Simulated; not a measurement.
Trial structures of MgCd₃S₄: starts and ends

The calculation used an electronic-structure code, DFT PBE, scalar-relativistic, plane waves, PAW. Settings: cutoff 420 eV, Γ-centred meshes spaced at most about 0.3 Å⁻¹ (2π included), Gaussian smearing. No spin polarisation in the final relaxations.

Each guess was relaxed in cell and atoms at zero pressure, within the symmetry of its start. These are static total energies at zero pressure. Coordination counts S atoms around Cd and Mg (those within 1.25 times the shortest such distance or 1.15 times the sum of covalent radii). For orderings, «n of Z unlike» gives the unlike atoms among the Z nearest shared sites at the start, averaged over those sites.

| guess | made from | start group | V start (Å³/atom) | end group | V end (Å³/atom) | coordination at the end | gap on mesh (eV) | E over the lowest end (meV/atom) |
| --- | --- | --- | --- | --- | --- | --- | --- | --- |
| 1 | Mg/Cd on rock salt sites, 5.0 of 12 unlike | Cmmm | 22.9 | ? | ? | ? | ? | ? |
| 2 | Mg/Cd on rock salt sites, 4.0 of 12 unlike | P4/mmm | 22.9 | P4/mmm | 20.1 | Mg 6, Cd 6 | 0.25 | 112 |
| 3 | Mg/Cd on zinc blende sites, 6.0 of 12 unlike | P-43m | 22.9 | P-43m | 25.2 | Mg 4, Cd 4 | 1.57 | 0 |
| 4 | Mg/Cd on rock salt sites, 6.0 of 12 unlike | I4/mmm | 22.9 | I4/mmm | 20.1 | Mg 6, Cd 6 | 0.25 | 112 |

Guess 1 as it starts:

```
Mg Cd S
1.0
     4.01766   -5.68183    0.00000
     4.01766    5.68183    0.00000
     0.00000    0.00000    4.01766
Mg Cd S
1 3 4
Direct
  0.50000 0.50000 0.00000
  0.00000 0.00000 0.00000
  0.00000 0.50000 0.50000
  0.50000 0.00000 0.50000
  0.75000 0.25000 0.00000
  0.75000 0.75000 0.50000
  0.25000 0.25000 0.50000
  0.25000 0.75000 0.00000
```

Question: Fill in the missing row: what does this guess relax into, and where does it rank?

Answer: It ends in Mg and Cd ordered on rock salt sites, space group Cmmm (No. 65), with a = 7.692 Å, b = 10.871 Å, c = 3.846 Å, 20.1 Å³/atom and a gap of 0.26 eV. It lies 112 meV/atom over the lowest end, within the noise of guess 4 and so the highest of the set. Counting S atoms around Cd and Mg, this end has Mg 6, Cd 6 and the lowest (guess 3) has Mg 4, Cd 4.

```cif
data_structure
_symmetry_space_group_name_H-M 'Cmmm'
_symmetry_Int_Tables_number 65
_cell_length_a 7.6919
_cell_length_b 10.8711
_cell_length_c 3.8458
_cell_angle_alpha 90.000
_cell_angle_beta 90.000
_cell_angle_gamma 90.000
_cell_volume 321.58
loop_
_atom_site_label
_atom_site_type_symbol
_atom_site_symmetry_multiplicity
_atom_site_Wyckoff_symbol
_atom_site_fract_x
_atom_site_fract_y
_atom_site_fract_z
_atom_site_occupancy
Mg1 Mg 2 b 0.50000 0.00000 0.00000 1
Cd1 Cd 2 a 0.00000 0.00000 0.00000 1
Cd2 Cd 4 f 0.25000 0.25000 0.50000 1
S1 S 4 i 0.50000 0.75385 0.00000 1
S2 S 4 h 0.74155 0.00000 0.50000 1
```

Formation energies are uncorrected and refer to the elements' standard structures at the same level.

Question: Is the lowest end bound against the elements?

Answer: Yes: its formation energy is −0.850 eV/atom. A negative formation energy is needed for stability but isn't enough: competing phases decide.

Kohn–Sham gaps at this level usually fall short of measured ones. The reference form of S is held partly by dispersion forces, which this level lacks. With atoms moved at random, P-43m and P4/mmm came back. Other cells relaxed within their symmetry can be saddle points. A lower structure may well exist outside this small set. Some types were kept out of the candidates beforehand, so the set may lack a known form.

Time and hardware: 4 of the runs behind this (PBE cell relaxation; inputs of 8 atoms) took 25 to 78 s of wall time each, on one thread of AMD EPYC 9R45 (Zen 5). Launch command: `dft run input.yaml --threads 1 --pin off --max-ram 2560MiB --backend cpu --events-out ev --progress --plain --runs-dir out`. The hosts were shared, so the times are rough. The program was a development build.
